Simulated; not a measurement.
Level of theory: DFT PBE, scalar-relativistic, plane waves, PAW. Settings: cutoff 420 eV, Γ-centred meshes spaced at most about 0.3 Å⁻¹, and about 0.25 Å⁻¹ or finer for metals (2π included), Gaussian smearing. No spin polarisation.

Each guess is relaxed in cell and atoms at zero pressure, on a coarse mesh first where it starts far from rest and then on a converged one. The steps can't lower the symmetry of the start, but it can rise. Energies are static (0 K, no zero-point motion).

Two unrelaxed guesses for MgSi3N2:

A.

```xyz
6
Lattice="3.6517 0.0000 0.0000 -1.8259 3.1625 0.0000 0.0000 0.0000 7.6905" Properties=species:S:1:pos:R:3 pbc="T T T"
Mg    1.8259    1.0541    0.0000
Si    1.8259    1.0541    3.8452
Si    0.0000    0.0000    0.0000
Si    0.0000    0.0000    3.8452
N     0.0000    2.1083    1.8937
N     0.0000    2.1083    5.7968
```

B.

```xyz
6
Lattice="5.0269 0.0000 0.0000 -2.5134 4.3534 0.0000 0.0000 0.0000 3.5307" Properties=species:S:1:pos:R:3 pbc="T T T"
Mg    0.0000    0.0000    3.1381
Si    1.2567    2.1767    1.6224
Si    2.5134    0.0000    1.6224
Si   -1.2567    2.1767    1.6224
N     2.5135    1.4511    3.4006
N     0.0000    2.9023    3.4006
```

Question: Which guess leads to the lower structure, and by how much?

Answer: B ends lower, by 0.46 eV/atom. A: P-6m2 at 14.8 Å³/atom → P-6m2 at 19.5 Å³/atom; B: P6mm at 12.9 Å³/atom → P6mm at 16.9 Å³/atom. The shortest distance is 1.12 Å (N–N) in the end of A and 1.81 Å (Si–N) in the end of B. The end of A holds Si–Si chains (shortest 2.49 Å) and N–N pairs as short as in free N₂ molecules (shortest 1.12 Å); in the end of B the shortest Si–Si distance is 2.59 Å, near bonding range too and the shortest N–N distance is 3.00 Å. End of A. Conventional cell: a = 5.210 Å, c = 4.989 Å. Mg is surrounded by 2 Si at 2.49 Å, 3 Si at 3.01 Å and 6 N at 3.06 Å; Si on its first site has 2 Mg at 2.49 Å; N is surrounded by 1 N at 1.12 Å, 3 Mg at 3.06 Å and 3 Si at 3.06 Å; 2 more sites not described. End of B. Conventional cell: a = 5.188 Å, c = 4.358 Å. Mg has 6 Si at 2.89 Å; around Si lie 2 N at 1.81 Å, 4 Si at 2.59 Å and 2 Mg at 2.89 Å; N is surrounded by 3 Si at 1.81 Å.

Ends held by symmetry can be saddle points. Neither end is the lowest form computed: that has space group Fmmm (No. 69) and lies 149 meV/atom below the better end. Even the lowest of the cells shown lies +0.33 eV/atom against the elements. Weakly bound directions are ill-defined at this level, which has no dispersion term (P6mm), and this can change margins and order among such cells. Some types were kept out of the candidates beforehand, so the set may lack a known form.
